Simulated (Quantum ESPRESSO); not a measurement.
# 2H-MoS2, 3 layers, AA' stacking: a series in the field along the normal, part 3 of 4

Aim: how the results for 2H-MoS2, 3 layers, AA' stacking change with the field along the normal.

Quantum ESPRESSO 7.5; plane-wave DFT, PBE, GBRV ultrasoft pseudopotentials.

So far. Step 2 (Variable-cell relaxation of the reference):  The last row is no step: it is a fresh SCF in the final cell with a new plane-wave basis, +1 meV from the row before.

**5. Bands along a path, 0 V/Å**

Bands along a path place the edges.

Contents of m0.bands.in:

```
&control
  prefix = 'm0.bands'
  outdir = './out'
  pseudo_dir = './pseudo'
  calculation = 'bands'
  tefield = .true.
  dipfield = .true.
/
&system
  ibrav = 0
  nat = 9
  ntyp = 2
  ecutwfc = 40
  ecutrho = 200
  occupations = 'smearing'
  smearing = 'fd'
  degauss = 0.002
  edir = 3
  emaxpos = 0.97
  eopreg = 0.04
  eamp = 0.0
  nbnd = 45
/
&electrons
  conv_thr = 1e-07
  mixing_beta = 0.4
  electron_maxstep = 120
  mixing_mode = 'local-TF'
/
ATOMIC_SPECIES
  S   32.0600  s_pbe_v1.4.uspp.F.UPF
  Mo  95.9500  mo_pbe_v1.uspp.F.UPF
CELL_PARAMETERS angstrom
  3.15303796000000 0.00000000000000 0.00000000000000
  -1.57651898000000 2.73061097300000 0.00000000000000
  0.00000000000000 0.00000000000000 33.18779321400000
ATOMIC_POSITIONS crystal
  S   0.333333333300 0.666666666700 0.268565368800
  Mo  0.000000000000 0.000000000000 0.315765764100
  S   0.333333333300 0.666666666700 0.362932671100
  S   0.000000000000 0.000000000000 0.452843471900
  Mo  0.333333333300 0.666666666700 0.500000000000
  S   0.000000000000 0.000000000000 0.547156528100
  S   0.333333333300 0.666666666700 0.637067328900
  Mo  0.000000000000 0.000000000000 0.684234235900
  S   0.333333333300 0.666666666700 0.731434631200
K_POINTS crystal_b
4
  0.0000000000 0.0000000000 0.0000000000 10
  0.5000000000 0.0000000000 0.0000000000 10
  0.3333333333 0.3333333333 0.0000000000 10
  0.0000000000 0.0000000000 0.0000000000 1
```

On the command line:

```bash
$ cp -r out/m0.scf.save out/m0.bands.save
$ cp out/m0.scf.xml out/m0.bands.xml
$ OMP_NUM_THREADS=1 mpirun -n 4 pw.x -nk 4 -in m0.bands.in > m0.bands.out
```

Output:

```text
[banner, memory and clock lines left out]
Program PWSCF v.7.5 starts

          URL

     Presently no symmetry can be used with electric field

     Atomic positions and unit cell read from directory:
     ./out/m0.bands.save/

     G-vector sticks info

     bravais-lattice index     =            0
     lattice parameter (alat)  =       5.9584  a.u.
     unit-cell volume          =    1928.2530 (a.u.)^3
     number of atoms/cell      =            9
     number of atomic types    =            2
     number of electrons       =        78.00
     number of Kohn-Sham states=           45
     kinetic-energy cutoff     =      40.0000  Ry
     charge density cutoff     =     200.0000  Ry
     Exchange-correlation= SLA  PW   PBE  PBE
                           (   1   4   3   4   0   0   0)

     celldm(1)=   5.958378  celldm(2)=   0.000000  celldm(3)=   0.000000
     celldm(4)=   0.000000  celldm(5)=   0.000000  celldm(6)=   0.000000

     crystal axes: (cart. coord. in units of alat)
               a(1) = (   1.000000   0.000000   0.000000 )
               a(2) = (  -0.500000   0.866025   0.000000 )
               a(3) = (   0.000000   0.000000  10.525656 )

     reciprocal axes: (cart. coord. in units 2 pi/alat)
               b(1) = (  1.000000  0.577350 -0.000000 )
               b(2) = (  0.000000  1.154701  0.000000 )
               b(3) = (  0.000000 -0.000000  0.095006 )

     PseudoPot. # 1 for S  read from file:
     ./pseudo/s_pbe_v1.4.uspp.F.UPF
     Pseudo is Ultrasoft + core correction, Zval =  6.0
     Generated by new atomic code, or converted to UPF format
     Using radial grid of  907 points,  6 beta functions with:
                l(1) =   0
                l(2) =   0
                l(3) =   1
                l(4) =   1
                l(5) =   2
                l(6) =   2
     Q(r) pseudized with  8 coefficients,  rinner =    1.300   1.300   1.300
                                                       1.300   1.300

     PseudoPot. # 2 for Mo read from file:
     ./pseudo/mo_pbe_v1.uspp.F.UPF
     Pseudo is Ultrasoft + core correction, Zval = 14.0
     Generated by new atomic code, or converted to UPF format
     Using radial grid of  889 points,  6 beta functions with:
                l(1) =   0
                l(2) =   0
                l(3) =   1
                l(4) =   1
                l(5) =   2
                l(6) =   2
     Q(r) pseudized with  6 coefficients,  rinner =    1.000   1.000   1.000
                                                       1.000   1.000

     atomic species   valence    mass     pseudopotential
     S                 6.00    32.06000     S ( 1.00)
     Mo               14.00    95.95000     Mo( 1.00)

     No symmetry found

   Cartesian axes

     site n.     atom                  positions (alat units)
         1        S      tau(   1) = (  -0.0000000   0.5773503   2.8268267  )
         2        Mo     tau(   2) = (   0.0000000   0.0000000   3.3236418  )
         3        S      tau(   3) = (  -0.0000000   0.5773503   3.8201045  )
         4        S      tau(   4) = (   0.0000000   0.0000000   4.7664746  )
         5        Mo     tau(   5) = (  -0.0000000   0.5773503   5.2628280  )
         6        S      tau(   6) = (   0.0000000   0.0000000   5.7591814  )
         7        S      tau(   7) = (  -0.0000000   0.5773503   6.7055516  )
         8        Mo     tau(   8) = (   0.0000000   0.0000000   7.2020143  )
         9        S      tau(   9) = (  -0.0000000   0.5773503   7.6988294  )

     number of k points=    31  Fermi-Dirac smearing, width (Ry)=  0.0020
                       cart. coord. in units 2pi/alat
        k(    1) = (   0.0000000   0.0000000   0.0000000), wk =   0.0645161
        k(    2) = (   0.0500000   0.0288675   0.0000000), wk =   0.0645161
        k(    3) = (   0.1000000   0.0577350   0.0000000), wk =   0.0645161
        k(    4) = (   0.1500000   0.0866025   0.0000000), wk =   0.0645161
        k(    5) = (   0.2000000   0.1154701   0.0000000), wk =   0.0645161
        k(    6) = (   0.2500000   0.1443376   0.0000000), wk =   0.0645161
        k(    7) = (   0.3000000   0.1732051   0.0000000), wk =   0.0645161
        k(    8) = (   0.3500000   0.2020726   0.0000000), wk =   0.0645161
        k(    9) = (   0.4000000   0.2309401   0.0000000), wk =   0.0645161
        k(   10) = (   0.4500000   0.2598076   0.0000000), wk =   0.0645161
        k(   11) = (   0.5000000   0.2886751   0.0000000), wk =   0.0645161
        k(   12) = (   0.4833333   0.3175426   0.0000000), wk =   0.0645161
        k(   13) = (   0.4666667   0.3464102   0.0000000), wk =   0.0645161
        k(   14) = (   0.4500000   0.3752777   0.0000000), wk =   0.0645161
        k(   15) = (   0.4333333   0.4041452   0.0000000), wk =   0.0645161
        k(   16) = (   0.4166667   0.4330127   0.0000000), wk =   0.0645161
        k(   17) = (   0.4000000   0.4618802   0.0000000), wk =   0.0645161
        k(   18) = (   0.3833333   0.4907477   0.0000000), wk =   0.0645161
        k(   19) = (   0.3666667   0.5196152   0.0000000), wk =   0.0645161
        k(   20) = (   0.3500000   0.5484828   0.0000000), wk =   0.0645161
        k(   21) = (   0.3333333   0.5773503   0.0000000), wk =   0.0645161
        k(   22) = (   0.3000000   0.5196152   0.0000000), wk =   0.0645161
        k(   23) = (   0.2666667   0.4618802   0.0000000), wk =   0.0645161
        k(   24) = (   0.2333333   0.4041452   0.0000000), wk =   0.0645161
        k(   25) = (   0.2000000   0.3464102   0.0000000), wk =   0.0645161
        k(   26) = (   0.1666667   0.2886751   0.0000000), wk =   0.0645161
        k(   27) = (   0.1333333   0.2309401   0.0000000), wk =   0.0645161
        k(   28) = (   0.1000000   0.1732051   0.0000000), wk =   0.0645161
        k(   29) = (   0.0666667   0.1154701   0.0000000), wk =   0.0645161
        k(   30) = (   0.0333333   0.0577350   0.0000000), wk =   0.0645161
        k(   31) = (   0.0000000   0.0000000   0.0000000), wk =   0.0645161

     Dense  grid:    92413 G-vectors     FFT dimensions: (  27,  27, 288)

     Smooth grid:    65527 G-vectors     FFT dimensions: (  24,  24, 256)

     The potential is recalculated from file :
     ./out/m0.bands.save/charge-density

     negative rho (up, down):  3.756E-03 0.000E+00

     Adding external electric field

     Computed dipole along edir(3) :
        Dipole                0.0000 Ry au,          0.0000 Debye
        Dipole field          0.0000 Ry au,

        Potential amp.       -0.0000 Ry
        Total length         60.2072 bohr

     Starting wfcs are   63 randomized atomic wfcs

     Band Structure Calculation
     Davidson diagonalization with overlap

[...]
-8.8195  -8.8043  -2.5396  -2.4162  -2.3130  -1.9302  -1.8933  -1.8785
    -1.0823  -0.8621  -0.6326  -0.1073   0.0389   0.0958   1.0844   1.0950
     1.2347   1.2601   1.3387   1.4542   2.7669   2.8459   2.9015   5.4622
     5.5146   5.5605   6.1059   6.1986   6.2981

          k = 0.4167 0.4330 0.0000 (  8292 PWs)   bands (ev):

   -57.6059 -57.6044 -57.6040 -31.9396 -31.9364 -31.9361 -31.7235 -31.7206
   -31.7203 -31.7152 -31.7136 -31.7133  -8.9518  -8.9157  -8.8737  -8.8279
    -8.7945  -8.7818  -2.3983  -2.2818  -2.1837  -2.0032  -1.9736  -1.9684
    -1.0396  -0.8453  -0.6143  -0.1272   0.0606   0.1387   0.7153   0.8380
     0.9375   1.1003   1.2619   1.4483   2.8199   2.9000   2.9595   5.3893
     5.4400   5.4791   6.2336   6.2653   6.3710

          k = 0.4000 0.4619 0.0000 (  8302 PWs)   bands (ev):

   -57.6051 -57.6036 -57.6032 -31.9260 -31.9228 -31.9225 -31.7473 -31.7443
   -31.7440 -31.7136 -31.7120 -31.7117  -8.9036  -8.8721  -8.8341  -8.7975
    -8.7686  -8.7590  -2.2367  -2.1609  -2.0686  -2.0598  -2.0414  -2.0322
    -0.9867  -0.8233  -0.6020  -0.1207   0.0683   0.1604   0.3632   0.5012
     0.5776   1.0600   1.2156   1.4171   2.8824   2.9608   3.0224   5.2964
     5.3375   5.3659   6.1622   6.3481   6.4599

          k = 0.3833 0.4907 0.0000 (  8308 PWs)   bands (ev):

   -57.6043 -57.6028 -57.6025 -31.9108 -31.9076 -31.9073 -31.7721 -31.7691
   -31.7688 -31.7121 -31.7105 -31.7102  -8.8557  -8.8295  -8.7972  -8.7685
    -8.7442  -8.7382  -2.2225  -2.1706  -2.1162  -2.0201  -1.9245  -1.8755
    -0.9279  -0.8019  -0.6148  -0.1204  -0.0931   0.0576   0.1506   0.3083
     0.3294   1.0249   1.1536   1.3583   2.9570   3.0316   3.0936   5.1906
     5.2201   5.2381   6.0141   6.3341   6.5699

          k = 0.3667 0.5196 0.0000 (  8312 PWs)   bands (ev):

   -57.6037 -57.6021 -57.6018 -31.8947 -31.8915 -31.8912 -31.7961 -31.7931
   -31.7928 -31.7108 -31.7092 -31.7089  -8.8124  -8.7914  -8.7678  -8.7452
    -8.7238  -8.7213  -2.2995  -2.2335  -2.1793  -1.8262  -1.7404  -1.7169
    -0.8719  -0.8001  -0.7100  -0.3178  -0.2969  -0.1124   0.0298   0.3067
     0.3096   1.0085   1.0816   1.2768   3.0362   3.1066   3.1681   5.0867
     5.1060   5.1154   5.9073   6.2647   6.6275

          k = 0.3500 0.5485 0.0000 (  8332 PWs)   bands (ev):

   -57.6032 -57.6017 -57.6014 -31.8797 -31.8765 -31.8762 -31.8165 -31.8135
   -31.8132 -31.7099 -31.7084 -31.7080  -8.7786  -8.7620  -8.7511  -8.7329
    -8.7095  -8.7090  -2.3515  -2.2808  -2.2235  -1.6336  -1.5801  -1.5684
    -0.9147  -0.8594  -0.8343  -0.4624  -0.4302  -0.2976   0.0960   0.2807
     0.3520   1.0170   1.0288   1.1830   3.1017   3.1693   3.2305   5.0071
     5.0191   5.0220   5.8469   6.2207   6.6100

          k = 0.3333 0.5774 0.0000 (  8334 PWs)   bands (ev):

   -57.6031 -57.6015 -57.6012 -31.8723 -31.8691 -31.8688 -31.8259 -31.8229
   -31.8226 -31.7096 -31.7080 -31.7077  -8.7627  -8.7484  -8.7480  -8.7318
    -8.7042  -8.7040  -2.3700  -2.2981  -2.2398  -1.5425  -1.5057  -1.4835
    -1.0393  -0.9253  -0.8363  -0.5018  -0.4732  -0.3412   0.1469   0.2456
     0.3741   0.9885   1.0820   1.1020   3.1285   3.1953   3.2567   4.9775
     4.9845   4.9854   5.8285   6.2075   6.6022

          k = 0.3000 0.5196 0.0000 (  8326 PWs)   bands (ev):

   -57.6038 -57.6023 -57.6020 -31.8893 -31.8862 -31.8858 -31.7996 -31.7966
   -31.7962 -31.7111 -31.7096 -31.7092  -8.8283  -8.8050  -8.7752  -8.7501
    -8.7272  -8.7222  -2.2897  -2.2216  -2.1649  -1.8056  -1.7141  -1.6826
    -0.7306  -0.6870  -0.6771  -0.4385  -0.4328  -0.2085   0.0037   0.2907
     0.3163   1.0273   1.1103   1.3029   3.0147   3.0803   3.1381   5.0814
     5.1170   5.1416   5.8795   6.2309   6.5864

          k = 0.2667 0.4619 0.0000 (  8298 PWs)   bands (ev):

   -57.6064 -57.6049 -57.6045 -31.9004 -31.8972 -31.8969 -31.7583 -31.7554
   -31.7550 -31.7161 -31.7146 -31.7142  -9.0034  -8.9594  -8.9071  -8.8422
    -8.7952  -8.7716  -2.0799  -2.0582  -1.9571  -1.9442  -1.9139  -1.8783
    -0.5874  -0.5811  -0.4480  -0.2629  -0.1401   0.0234   0.0332   0.2493
     0.2711   1.2267   1.3753   1.5555   2.7695   2.8240   2.8670   5.2194
     5.3537   5.4705   5.9537   6.1409   6.3207

          k = 0.2333 0.4041 0.0000 (  8274 PWs)   bands (ev):

   -57.6108 -57.6093 -57.6090 -31.8896 -31.8865 -31.8861 -31.7249 -31.7233
   -31.7230 -31.7168 -31.7139 -31.7135  -9.2788  -9.2131  -9.1438  -8.9835
    -8.9069  -8.8602  -2.1434  -2.0175  -1.9189  -1.6343  -1.5737  -1.5363
    -0.6478  -0.6145  -0.4297  -0.3012  -0.0201   0.1470   0.4422   0.4999
     0.5734   1.5600   1.6693   1.7938   2.5526   2.5861   2.6056   5.1103
     5.3767   5.7011   5.9363   5.9508   6.0038

          k = 0.2000 0.3464 0.0000 (  8236 PWs)   bands (ev):

   -57.6170 -57.6154 -57.6151 -31.8561 -31.8530 -31.8526 -31.7370 -31.7353
   -31.7350 -31.6782 -31.6753 -31.6749  -9.6239  -9.5408  -9.4578  -9.1521
    -9.0481  -8.9774  -2.1031  -1.9365  -1.7987  -1.1520  -1.0750  -1.0244
    -0.6973  -0.6795  -0.4758  -0.3409  -0.0365   0.1312   0.9275   0.9439
     0.9608   1.9081   1.9357   1.9812   2.4247   2.4356   2.4368   4.8973
     5.1859   5.5256   5.7946   5.8476   5.9226

          k = 0.1667 0.2887 0.0000 (  8222 PWs)   bands (ev):

   -57.6243 -57.6227 -57.6224 -31.8037 -31.8006 -31.8003 -31.7514 -31.7497
   -31.7494 -31.6442 -31.6413 -31.6410  -9.9963  -9.9008  -9.8081  -9.3294
    -9.2011  -9.1075  -2.0847  -1.8415  -1.6091  -0.8157  -0.7694  -0.6056
    -0.5677  -0.4103  -0.4081  -0.1906   0.0443   0.2290   1.2354   1.2541
     1.2575   2.0864   2.1373   2.2234   2.3898   2.4062   2.4085   4.8509
     5.1177   5.4079   5.6545   5.7341   5.8143

          k = 0.1333 0.2309 0.0000 (  8200 PWs)   bands (ev):

   -57.6320 -57.6305 -57.6302 -31.7666 -31.7650 -31.7646 -31.7398 -31.7368
   -31.7365 -31.6158 -31.6129 -31.6126 -10.3552 -10.2515 -10.1530  -9.4984
    -9.3494  -9.2356  -2.2207  -1.9015  -1.5500  -0.5808  -0.5677  -0.5118
    -0.3527  -0.0194   0.1308   0.3297   0.4074   0.5156   1.2346   1.2565
     1.2622   2.1083   2.2338   2.4351   2.5584   2.6171   2.6252   5.0186
     5.2473   5.5042   5.6361   5.6958   5.7264

          k = 0.1000 0.1732 0.0000 (  8190 PWs)   bands (ev):

   -57.6394 -57.6378 -57.6375 -31.7810 -31.7793 -31.7790 -31.6742 -31.6713
   -31.6710 -31.5936 -31.5908 -31.5904 -10.6673 -10.5589 -10.4571  -9.6448
    -9.4794  -9.3490  -2.4642  -2.1076  -1.7118  -0.2161  -0.2157  -0.1876
    -0.0936   0.3098   0.5693   0.8975   0.9357   0.9803   1.0382   1.0557
     1.0566   2.0532   2.2168   2.5271   2.7504   2.9832   3.0421   5.3388
     5.4886   5.6552   5.6950   5.7787   5.8453

          k = 0.0667 0.1155 0.0000 (  8162 PWs)   bands (ev):

   -57.6454 -57.6438 -57.6435 -31.7928 -31.7911 -31.7908 -31.6174 -31.6145
   -31.6142 -31.5778 -31.5750 -31.5746 -10.9079 -10.7968 -10.6935  -9.7575
    -9.5801  -9.4374  -2.7034  -2.3318  -1.9289   0.1743   0.1798   0.2023
     0.2201   0.6828   0.8132   0.8296   0.8330   1.0022   1.3573   1.3886
     1.4082   1.9464   2.1052   2.4934   2.8515   3.2721   3.4448   5.7531
     5.7778   5.8111   5.8114   5.9397   5.9879

          k = 0.0333 0.0577 0.0000 (  8120 PWs)   bands (ev):

   -57.6493 -57.6477 -57.6474 -31.8005 -31.7988 -31.7985 -31.5788 -31.5760
   -31.5757 -31.5683 -31.5655 -31.5652 -11.0593 -10.9469 -10.8430  -9.8283
    -9.6436  -9.4935  -2.8692  -2.4919  -2.0893   0.4732   0.4900   0.5084
     0.5088   0.6615   0.6771   0.6792   1.0705   1.4431   1.6332   1.6604
     1.6741   1.8230   1.9116   2.3236   2.8745   3.4212   3.7033   5.9557
     5.9646   5.9669   6.0935   6.0965   6.1245

          k = 0.0000 0.0000 0.0000 (  8101 PWs)   bands (ev):

   -57.6507 -57.6491 -57.6488 -31.8032 -31.8015 -31.8012 -31.5652 -31.5652
   -31.5624 -31.5624 -31.5621 -31.5621 -11.1109 -10.9982 -10.8942  -9.8525
    -9.6654  -9.5127  -2.9280  -2.5491  -2.1471   0.5992   0.6083   0.6083
     0.6236   0.6236   0.6254   0.6254   1.3069   1.7224   1.7224   1.7485
     1.7485   1.7611   1.7611   2.1403   2.8739   3.4593   3.7870   6.0148
     6.0148   6.0326   6.0326   6.0454   6.0454

     XML data file, pseudopotentials, collected wavefunctions

                                        0.00s GPU  (     574 calls)
```

The job ended after 97 s (4 MPI ranks of Arm Neoverse V1, shared host; peak memory 0.52 GiB; 6.4 min of CPU time).

Band numbers count within the set of bands kept for display. Electronic bands along the path, in eV, zero at the highest filled level of the SCF mesh; v1 is the highest filled band, c1 the lowest empty one:

```tsv
point	v4	v3	v2	v1	c1	c2	c3	c4
Γ	-1.65	-0.91	-0.33	0.00	2.23	2.23	2.25	2.25
halfway	-1.68	-1.39	-1.31	-1.30	1.39	1.63	1.74	1.82
M	-1.43	-1.30	-1.24	-1.21	1.75	1.77	1.78	2.17
halfway	-2.34	-0.97	-0.89	-0.83	1.60	1.65	1.69	2.45
K	-2.68	-0.66	-0.59	-0.53	1.19	1.20	1.20	2.04
halfway	-1.56	-1.40	-1.38	-1.38	1.06	1.33	1.62	1.87
Γ	-1.65	-0.91	-0.33	0.00	2.23	2.23	2.25	2.25
```

Along this path the valence top lies at Γ and the conduction bottom between K and Γ.

**6. SCF with pw.x, 0.05 V/Å**

Contents of m1.scf.in:

```
&control
  prefix = 'm1.scf'
  outdir = './out'
  pseudo_dir = './pseudo'
  calculation = 'scf'
  tprnfor = .true.
  tefield = .true.
  dipfield = .true.
/
&system
  ibrav = 0
  nat = 9
  ntyp = 2
  ecutwfc = 40
  ecutrho = 200
  occupations = 'smearing'
  smearing = 'fd'
  degauss = 0.002
  edir = 3
  emaxpos = 0.97
  eopreg = 0.04
  eamp = 0.00097235
  nbnd = 45
/
&electrons
  conv_thr = 1e-09
  mixing_beta = 0.4
  electron_maxstep = 120
  mixing_mode = 'plain'
  startingpot = 'file'
/
ATOMIC_SPECIES
  S   32.0600  s_pbe_v1.4.uspp.F.UPF
  Mo  95.9500  mo_pbe_v1.uspp.F.UPF
CELL_PARAMETERS angstrom
  3.15303796000000 0.00000000000000 0.00000000000000
  -1.57651898000000 2.73061097300000 0.00000000000000
  0.00000000000000 0.00000000000000 33.18779321400000
ATOMIC_POSITIONS crystal
  S   0.333333333300 0.666666666700 0.268565368800
  Mo  0.000000000000 0.000000000000 0.315765764100
  S   0.333333333300 0.666666666700 0.362932671100
  S   0.000000000000 0.000000000000 0.452843471900
  Mo  0.333333333300 0.666666666700 0.500000000000
  S   0.000000000000 0.000000000000 0.547156528100
  S   0.333333333300 0.666666666700 0.637067328900
  Mo  0.000000000000 0.000000000000 0.684234235900
  S   0.333333333300 0.666666666700 0.731434631200
K_POINTS automatic
  12 12 1 0 0 0
```

On the command line:

```bash
$ cp -r out/m0.scf.save out/m1.scf.save
$ OMP_NUM_THREADS=1 mpirun -n 4 pw.x -nk 4 -in m1.scf.in > m1.scf.out
```

Output:

```text
[banner, memory and clock lines left out]
Program PWSCF v.7.5 starts
[...]
number of electrons       =        78.00
     number of Kohn-Sham states=           45
     kinetic-energy cutoff     =      40.0000  Ry
     charge density cutoff     =     200.0000  Ry
[...]
number of k points=    74  Fermi-Dirac smearing, width (Ry)=  0.0020
[...]
Dense  grid:    92413 G-vectors     FFT dimensions: (  27,  27, 288)
[...]
The initial density is read from file :
[...]
negative rho (up, down):  3.756E-03 0.000E+00
[...]
Starting wfcs are   63 randomized atomic wfcs
[...]
negative rho (up, down):  3.755E-03 0.000E+00
[...]
estimated scf accuracy    <       0.00737422 Ry
[...]
negative rho (up, down):  3.756E-03 0.000E+00
[...]
estimated scf accuracy    <       0.12037168 Ry
[...]
negative rho (up, down):  3.756E-03 0.000E+00
[...]
estimated scf accuracy    <       0.00028984 Ry
[...]
negative rho (up, down):  3.756E-03 0.000E+00
[...]
estimated scf accuracy    <       0.00003603 Ry
[...]
negative rho (up, down):  3.756E-03 0.000E+00
[...]
estimated scf accuracy    <       0.00001393 Ry
[...]
negative rho (up, down):  3.756E-03 0.000E+00
[...]
estimated scf accuracy    <       0.00000477 Ry
[...]
negative rho (up, down):  3.756E-03 0.000E+00
[...]
estimated scf accuracy    <       0.00000107 Ry
[...]
negative rho (up, down):  3.756E-03 0.000E+00
[...]
estimated scf accuracy    <       0.00000023 Ry
[...]
negative rho (up, down):  3.756E-03 0.000E+00
[...]
estimated scf accuracy    <       0.00000009 Ry
[...]
negative rho (up, down):  3.756E-03 0.000E+00
[...]
estimated scf accuracy    <       0.00000002 Ry
[...]
negative rho (up, down):  3.756E-03 0.000E+00
[...]
estimated scf accuracy    <          7.6E-09 Ry
[...]
negative rho (up, down):  3.756E-03 0.000E+00
[...]
Computed dipole along edir(3) :
        Dipole                0.0699 Ry au,          0.1777 Debye
        Dipole field          0.0005 Ry au,
        E field amplitude [Ha a.u.]:  9.7235E-04
        Potential amp.        0.0622 Ry
        Total length         60.2072 bohr
[...]
the Fermi energy is     4.3052 ev
!    total energy              =    -563.18586586 Ry
     estimated scf accuracy    <          8.6E-10 Ry
     smearing contrib. (-TS)   =      -0.00000000 Ry
     internal energy E=F+TS    =    -563.18586586 Ry
[...]
one-electron contribution =   -5861.20373348 Ry
     hartree contribution      =    2943.78416182 Ry
     xc contribution           =    -108.98118352 Ry
     ewald contribution        =    2463.21499344 Ry
     electric field correction =      -0.00010412 Ry
     convergence has been achieved in  12 iterations
     negative rho (up, down):  3.756E-03 0.000E+00
[...]
Total force =     0.007108     Total SCF correction =     0.000217
[...]
```

Run time: 4.5 min. Hardware: 4 MPI ranks; peak memory 1.1 GiB.

This step gave:

```
free energy                          : -7662.5341 eV
Fermi energy                         : 4.305 eV
dipole along the normal              : 0.03700 e·Å
valence top, on the run's zero       : 3.798 eV
conduction bottom, on the run's zero : 4.856 eV
gap by band count                    : 1.058 eV
```

(Part 3 of 4 ends here.)

[Logs are printed without paths, hosts, clocks, repeated set-up lines and the standing remarks that a program may print on its own settings, such as how far it seeks lower states.]

[Hosts, paths, dates, database ids (printed as entryN), source tags and the programs' standing remarks are cut or masked in the printed files.]

[Maps of the electrostatic potential energy from the unnamed code leave out the sawtooth potential of an applied field or a dipole correction, so their vacuum need not be flat; planar profiles and work functions include it.]
